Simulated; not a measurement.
An input:

```yaml
crystal:
  lattice:
    - [4.3025266259, 0.0, 0.0]
    - [-2.1512633129, 3.7260973585, 0.0]
    - [0.0, 0.0, 7.0260259801]
  atoms:
    - { symbol: Sr, position: [0.3333333333, 0.6666666667, 0.25] }
    - { symbol: Sr, position: [0.6666666667, 0.3333333333, 0.75] }
hamiltonian:
  xc: r2scan
  pseudopotentials:
    kind: paw
    paw:
      Sr: "pseudopotentials/Sr.paw"
basis:
  ecutwfc: 500
  fft_grid_basis: typed
kpoints:
  mp_grid: { grid: [9, 9, 5], shift: [0, 0, 0] }
magnetization:
  spin_polarized: false
scf:
  occupations: { method: fermi_dirac, width: 0.1 }
relax:
  max_steps: 60
  f_tol: 0.01
  cell: {}
```

and its output:

```
Engine: dft, x86_64-unknown-linux-gnu
Pseudopotentials: kind: paw
Pseudopotential: Sr, paw, valence charge 10, recommended cutoff 500 eV (meta_gga) 
Functional definition: r2SCAN
  parameter k0 = 0.174
  parameter k1 = 0.065
  parameter a1 = 4.9479
  exchange = r2scan_x(k0 = k0, k1 = k1, a1 = a1)
  correlation = r2scan_c
Crystal: 2 atoms, lattice volume = 112.639 Å³
Basis set: ecut = 500 eV, 2875 PW (Γ), exchange–correlation on 128×128×216 points (64 copies of the dense FFT grid, shifted against one another)
Bands: 14, of which v1, the nominal top of the filled ones, is band 10 counted from 1 (9 counted from 0)
Symmetry: 24 space group operations
Space group: P63/mmc (ITA 194), of the structure as read, at distance tolerance 4.8e-5 Å
k-points: 36 of 405
Non-local potential: Sr, projectors of the file, l = 0: 3, l = 1: 2, l = 2: 2
PAW form: soft (Blöchl's): semilocal exchange-correlation on the pseudo side does not see the compensation charge
PAW frozen core: Sr, regenerated for the run's functional (the file was generated under x = pbe(κ = 0.804, μ = 0.2195149727645171), c = pbe(β = 0.06672455060314922))
PAW one-centre angular grid: Sr, 302 points (default); XC on 160 Gauss nodes
Initial density: superposition of atomic densities (neutral atoms: chi_scale 0, normalization atom), corrected by the library's trained network
Initial wavefunctions: pseudopotential atomic-orbital guess
Functional: x = r2scan, c = r2scan; τ floored in thin density (d = 2e-4 eV/Å³)
SCF iter   1: F=—  HF=-7110.215040 eV  |F-HF|=—  |Δ(HF+E_count)|=         —  Δρ=2.89e-3  dr2=1.83e-2  dr2_τ=4.15e-3  ethr=1.77e-3  ⟨swp⟩=8.0  Hψ=8552  notcnv=0
automatic band count: the SCF goes on with 18 bands, as 14 were too few: the levels above may hold too much charge
SCF iter   2: F=—  HF=-7110.258612 eV  |F-HF|=—  |Δ(HF+E_count)|=   4.36e-2  Δρ=2.19e-3  dr2=9.57e-3  dr2_τ=1.83e-4  ethr=9.16e-5  ⟨swp⟩=2.2  Hψ=1502  notcnv=0  defer=1
SCF iter   3: F=—  HF=-7110.258835 eV  |F-HF|=—  |Δ(HF+E_count)|=   2.23e-4  Δρ=6.20e-4  dr2=1.03e-3  dr2_τ=1.33e-4  ethr=4.78e-5  ⟨swp⟩=2.0  Hψ=865  notcnv=0  defer=1
SCF iter   4: F=—  HF=-7110.258706 eV  |F-HF|=—  |Δ(HF+E_count)|=   1.29e-4  Δρ=3.78e-4  dr2=5.33e-5  dr2_τ=6.37e-6  ethr=5.15e-6  ⟨swp⟩=2.6  Hψ=999  notcnv=0  defer=1
SCF iter   5: F=—  HF=-7110.258724 eV  |F-HF|=—  |Δ(HF+E_count)|=   1.80e-5  Δρ=4.29e-5  dr2=2.44e-6  dr2_τ=1.37e-7  ethr=2.66e-7  ⟨swp⟩=2.1  Hψ=760  notcnv=0  defer=1
SCF iter   6: F=—  HF=-7110.258723 eV  |F-HF|=—  |Δ(HF+E_count)|=   7.16e-7  Δρ=2.05e-5  dr2=2.63e-7  dr2_τ=9.97e-8  ethr=1.22e-8  ⟨swp⟩=2.9  Hψ=1135  notcnv=0  defer=1
...
relax step   3: F+E_penalty+E_count = -7110.26008549 eV  Δ(F+E_penalty+E_count) = -4.979e-4 eV  max|allowed force component| = 3.932e-17 eV/Å  Δτ_max = 0.0000 Å  P = +0.000 GPa  Ω = 114.425 Å³  energy of the carried Pulay correction = -1.461e-4 eV  (5 SCF iters, dr2 threshold 1.11e-7 eV, accepted)
Initial wavefunctions: pseudopotential atomic-orbital guess (no wavefunctions were taken with the density)
iter 1 solved again at ethr=2.96e-7 eV; its pass at ethr=3.10e-3 eV (dr2=5.91e-5 eV) is discarded
SCF iter   1: F=—  HF=-7110.260239 eV  |F-HF|=—  |Δ(HF+E_count)|=         —  Δρ=2.14e-5  dr2=8.06e-8  dr2_τ=4.09e-7  ethr=2.96e-7  ⟨swp⟩=3.9  Hψ=6695  notcnv=0
SCF iter   2: F=—  HF=-7110.260237 eV  |F-HF|=—  |Δ(HF+E_count)|=   1.49e-6  Δρ=1.18e-5  dr2=2.72e-8  dr2_τ=2.64e-8  ethr=4.03e-10  ⟨swp⟩=2.4  Hψ=1124  notcnv=0
SCF iter   3: F=—  HF=-7110.260237 eV  |F-HF|=—  |Δ(HF+E_count)|=   5.67e-8  Δρ=6.33e-7  dr2=6.92e-10  dr2_τ=3.47e-10  ethr=1.36e-10  ⟨swp⟩=2.2  Hψ=997  notcnv=0
SCF iter   4: F=—  HF=-7110.260237 eV  |F-HF|=—  |Δ(HF+E_count)|=  4.28e-10  Δρ=3.64e-7  dr2=2.36e-10  dr2_τ=1.62e-11  ethr=3.46e-12  ⟨swp⟩=2.2  Hψ=1057  notcnv=0
SCF iter   5: F=-7110.260237 eV  HF=-7110.260237 eV  |F-HF|=3.64e-12  |Δ(HF+E_count)|=  3.91e-11  Δρ=1.22e-7  dr2=1.84e-11  dr2_τ=1.21e-12  ethr=1.00e-12  ⟨swp⟩=4.8  Hψ=3131  notcnv=0
SCF 4 converged in 5 iterations: F = -7110.260237 eV  dr2 = 1.84e-11
relax step   4: F+E_penalty+E_count = -7110.26023741 eV  Δ(F+E_penalty+E_count) = -1.519e-4 eV  max|allowed force component| = 1.735e-17 eV/Å  Δτ_max = 0.0000 Å  P = +0.001 GPa  Ω = 114.425 Å³  stress off target by 4.09e-3 GPa  SCF on the basis re-selected at this cell (its energy is not comparable with the rows above)  (5 SCF iters)
basis re-selected at this cell: Δ(F+E_penalty+E_count) = -1.519e-4 eV, ΔP = +0.001 GPa vs the last step (what re-selecting the basis moved, of the pressure what is left beyond the Pulay correction that the steps carried, after the strain that the cell walked since its last selection, with what the two solves' SCF thresholds leave and, on support functions, any second-order correction that the steps lacked; it is no measure of the basis error at this ecutwfc). This SCF's stress stands 4.09e-3 GPa from its target on what of the cell is left free (relax.cell.stress_tol is 5.00e-2 GPa) and its largest allowed force component is 1.73e-17 eV/Å (relax.f_tol is 1.00e-2 eV/Å): within both
SCF converged after 5 iterations
Free energy (F): -7110.260237 eV
Harris-Foulkes:  -7110.260237 eV  (|F-HF|=3.64e-12)
Internal energy: -7110.172519 eV  (E = F + TS)
E sigma→0 (E₀):  -7110.216378 eV
Entropy (-TS):   -0.087718 eV (-43.859 meV/atom)
Fermi energy:    4.818691 eV
--- Per-component energies (eV) ---
  E_band       = -292.855596
  E_kinetic    = 483.319262
  E_local      = -1561.834918  (includes V_loc(G=0)·N_el)
  E_nonlocal   = 404.201185
  E_hartree    = 397.108696
  E_xc         = -321.940226
  E_vxc        = -348.032439  (∫ρ·V_xc dr)
  E_paw        = -5431.436619  (= ΣΔE_a)
  E_vpaw       = -83.388405  (= ΣTr[D̂ρ^β])
  E_aug_tail   = -0.000001  (compensation charges beyond the density's cutoff)
  E_vtau       = 18.662285  (kinetic-family band-sum trace: ∫τ·v_τ [+ j·A + Jᵃ·Aᵃ] dr)
  E_ewald      = -1079.297825
  E_core_change = -0.292073  (= ΣΔE_core)
  E_smearing   = -0.087718  (= −TS)
  E_closure    = 0.000000  (closes the sum)
  Σ components = -7110.260237   (vs F -7110.260237, Δ=0.00e0)
--- Forces (eV/Å), atoms counted from 1 ---
  atom   1  Sr    -0.00000000     0.00000000    -0.00000000
  atom   2  Sr     0.00000000    -0.00000000     0.00000000
  max |Σ_I F_I| component: 9.25e-18 eV/Å
--- Stress (GPa, compression-positive) ---
       -0.001178      -0.000000      -0.000000
       -0.000000      -0.001178       0.000000
       -0.000000       0.000000       0.004090
  P = ⅓ Tr σ = 0.0006 GPa (0.006 kbar)
--- Relaxed structure (3 steps of the walk, 3 accepted, 1 SCFs on fresh bases) ---
  F+E_penalty+E_count = -7110.26023741 eV   max|allowed force component| = 1.735e-17 eV/Å   (the final SCF, on the basis selected at the relaxed cell)
  cell:  # Å, volume = 114.4251 Å³
    - [4.313333367192726, -2.8939934906770276e-11, 0.0]
    - [-2.1566666835713004, 3.735456270994443, 0.0]
    - [0.0, 0.0, 7.101734718435973]
  atoms:
    - { symbol: Sr, position: [0.3333333333333333, 0.6666666666666666, 0.25000000000000006] }
    - { symbol: Sr, position: [0.6666666666666667, 0.3333333333333333, 0.7500000000000001] }
```

Launched by

```sh
dft run input.yaml --threads 1 --pin off --max-ram 3584MiB --backend cpu --events-out ev --progress --plain --runs-dir out
```

On 1 thread of Intel(R) Xeon(R) Platinum 8259CL CPU @ 2.50GHz (Skylake/Cascade Lake) (shared host) this took about 49 s of wall time and 49 s of CPU time.
